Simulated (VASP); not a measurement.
# SF₄: constrained RPA: interaction by choice of target states

SF₄, molecule in box, 5 atoms in the cell. PBE, constrained RPA for the effective Coulomb interaction; PAW potentials F_GW, S_GW (PBE set).

Empty bands asked for: 150; Cutoff of the response function (eV): 100.

## Input

INCAR.step1:
```
ENCUT    = 420            # plane-wave cutoff, eV
PREC     = Accurate       # precision mode
ISMEAR   = -1             # smearing method
SIGMA    = 0.02           # smearing width, eV
LASPH    = T              # aspherical terms in the spheres
EDIFF    = 1E-7           # SCF threshold, eV
GGA      = PE             # functional
ALGO     = Normal         # electronic algorithm
NELM     = 150            # most SCF steps
LWAVE    = T              # write WAVECAR
LCHARG   = F              # write CHGCAR
```

INCAR.step2, as INCAR.step1 but for:
```
- ALGO = Normal
- NELM = 150
+ ALGO = Exact
+ NELM = 1
+ NBANDS = 167
+ LOPTICS = T
```

INCAR.step3:
```
ENCUT    = 420            # plane-wave cutoff, eV
PREC     = Accurate       # precision mode
ISMEAR   = -1             # smearing method
SIGMA    = 0.02           # smearing width, eV
LASPH    = T              # aspherical terms in the spheres
GGA      = PE             # functional
ALGO     = CRPA           # electronic algorithm
NBANDS   = 168            # bands
ENCUTGW  = 100            # cutoff of the response function
PRECFOCK = Fast         
LOCALIZED_BASIS= BLOCH        
LWAVE    = F              # write WAVECAR
LCHARG   = F              # write CHGCAR
NCRPA_BANDS= 17           
NTARGET_STATES= 17            
```

INCAR.step4, as INCAR.step3 but for:
```
- NCRPA_BANDS = 17
- NTARGET_STATES = 17
+ NCRPA_BANDS = 17 18
+ NTARGET_STATES = 17 18
```

INCAR.step5 to INCAR.step6 change the same tags again: NCRPA_BANDS = 16 17 18 19, 15 16 17 18 19 20; NTARGET_STATES = 16 17 18 19, 15 16 17 18 19 20.

INCAR.step7, as INCAR.step6 but for:
```
- NCRPA_BANDS = 15 16 17 18 19 20
- NTARGET_STATES = 15 16 17 18 19 20
+ NTARGET_STATES = 17 18
```

KPOINTS:
```
k-points
0
Gamma
  1 1 1
```

POSCAR:
```
SF4
1.0
    8.4800000000      0.0000000000      0.0000000000
    0.0000000000      7.0900000000      0.0000000000
    0.0000000000      0.0000000000      7.5300000000
F S
4 1
Direct
    0.4281250000      0.4211142500      0.6348605600
    0.6755188700      0.3881100200      0.5443692000
    0.3244811300      0.4423695400      0.3651394400
    0.5415448100      0.6118899800      0.4043293500
    0.5018514200      0.4028631900      0.4468393100
```

Commands (each step's output is kept before the next begins):
```
cat potpaw_PBE.64/F_GW/POTCAR potpaw_PBE.64/S_GW/POTCAR > POTCAR
cp INCAR.step1 INCAR
mpirun -np 4 vasp_std > vasp.out
cp INCAR.step2 INCAR
mpirun -np 4 vasp_std > vasp.out
cp INCAR.step3 INCAR
mpirun -np 4 vasp_std > vasp.out
rm WFULL*.tmp
cp INCAR.step4 INCAR
mpirun -np 4 vasp_std > vasp.out
rm WFULL*.tmp
cp INCAR.step5 INCAR
mpirun -np 4 vasp_std > vasp.out
rm WFULL*.tmp
cp INCAR.step6 INCAR
mpirun -np 4 vasp_std > vasp.out
rm WFULL*.tmp
cp INCAR.step7 INCAR
mpirun -np 4 vasp_std > vasp.out
```

## Result

- Smallest screened Coulomb mean in the table (eV): 7.17
- Largest (eV): 8.96

Interaction by choice of target states:

| Target states | Number of target states | Screened Coulomb mean (eV) | Screened exchange between states (eV) | Bare exchange between states (eV) |
|---|---|---|---|---|
| HOMO | 1 | 8.96 | - | - |
| HOMO and LUMO | 2 | 8.54 | 0.67 | 1.15 |
| HOMO-1 to LUMO+1 | 4 | 7.17 | 0.25 | 0.40 |
| full screening, integrals of HOMO and LUMO | 2 | 8.53 | 0.49 | 1.15 |

Limits: the cutoff lies under the usual one of these potentials, so the numbers hold a basis-set error; the molecule sits in a small periodic box, whose images bear on all the integrals, and no larger one was tried; the means run over equal and unlike pairs of target states, whose integrals can move in opposite directions.

VASP 6.6.1 took 806 s on 4 cores (Intel Xeon 6975P-C (Granite Rapids)), a shared host.
